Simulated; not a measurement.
# Equation of state of germanium, dhcp

Method: DFT, RPBE, plane waves (420 eV) with PAW, scalar-relativistic. The PAW files were generated under PBE, with cores re-solved for the functional.

The cell is scaled uniformly from the relaxed one, with fractional coordinates and shape fixed. Energies are extrapolated to zero smearing, pressures are those at the given smearing. Magnetic state: spin not included.

```tsv
V (Å³/atom)	E − E₀ (meV/atom)	P (GPa)
17.617	64.6	9.78
18.417	26.1	5.76
19.218	5.7	2.52
20.019	0.0	-0.09
20.820	6.2	-2.20
21.620	22.0	-3.90
22.421	45.4	-5.25
```

(1) Fit a third-order Birch-Murnaghan equation.

## Answers

(1) V₀ = 19.97 Å³/atom, B₀ = 60 GPa, B₀′ = 4.3.

Timing: 7 timed runs behind this (RPBE equation of state; inputs of 4 atoms) took 3.7 to 6.6 s of wall time each (median 4.8 s), on 2 threads of Arm Neoverse V2. The hosts were shared with other jobs. The program was a development build.
